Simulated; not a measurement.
Theory: DFT PBE, scalar-relativistic, plane waves, PAW, and for the lanthanide a 4f-in-core norm-conserving potential. Settings: cutoff 690 eV, Γ-centred meshes spaced at most about 0.3 Å⁻¹, and about 0.25 Å⁻¹ or finer for metals (2π included), Gaussian smearing. No spin polarisation.

All energies are static (0 K, no zero-point motion).

Two relaxed structures of TmPt₂:

A.

```
Tm Pt
1.0
     4.42823    0.00000    0.00000
    -2.21412    3.83496    0.00000
     0.00000    0.00000    3.58005
Tm Pt
1 2
Direct
  0.00000 0.00000 0.00000
  0.33333 0.66667 0.50000
  0.66667 0.33333 0.50000
```

B.

```
Tm Pt
1.0
    -1.77037    1.77037    4.50972
     1.77037   -1.77037    4.50972
     1.77037    1.77037   -4.50972
Tm Pt
1 2
Cartesian
  0.0000 0.0000 4.5097
  0.0000 0.0000 1.4817
  0.0000 0.0000 7.5377
```

Task: Which would you expect to be lower, and how large is the difference?

Result: A is lower, by 39 meV/atom. A has space group P6/mmm (No. 191), 20.3 Å³/atom and no gap on its mesh; B has the MoSi2 (C11b) type, space group I4/mmm (No. 139), 18.8 Å³/atom and no gap. Counting all near atoms (those within 1.25 times the shortest distance at each site; a plus sign parts nearer from farther groups), A has Tm 12+2, Pt 3+6 and B has Tm 10+4, Pt 10+4. The lower one is the more open, so pressure narrows the difference. In A, Tm has 12 Pt at 3.12 Å and 2 Tm at 3.58 Å; around Pt lie 3 Pt at 2.56 Å and 6 Tm at 3.12 Å. In B, Tm has 10 Pt at 2.91–3.03 Å and 4 Tm at 3.54 Å; Pt is surrounded by 5 Tm at 2.91–3.03 Å, 5 Pt at 2.94–2.96 Å and 4 Pt at 3.54 Å. Both come from invented guesses. The lowest form computed isn't among them: it has the cubic Laves (C15) type, space group Fd-3m (No. 227), 18.6 Å³/atom, is reached from a cell as deposited in COD and lies 152 meV/atom below the best shown.

Spin–orbit coupling, which can matter for Pt, is left out. Cells relaxed within their symmetry can be saddle points. Some candidate types were left out of the draw beforehand, so a known form may be missing.

The lanthanide is trivalent by construction, without f bands, f moments or other valences.
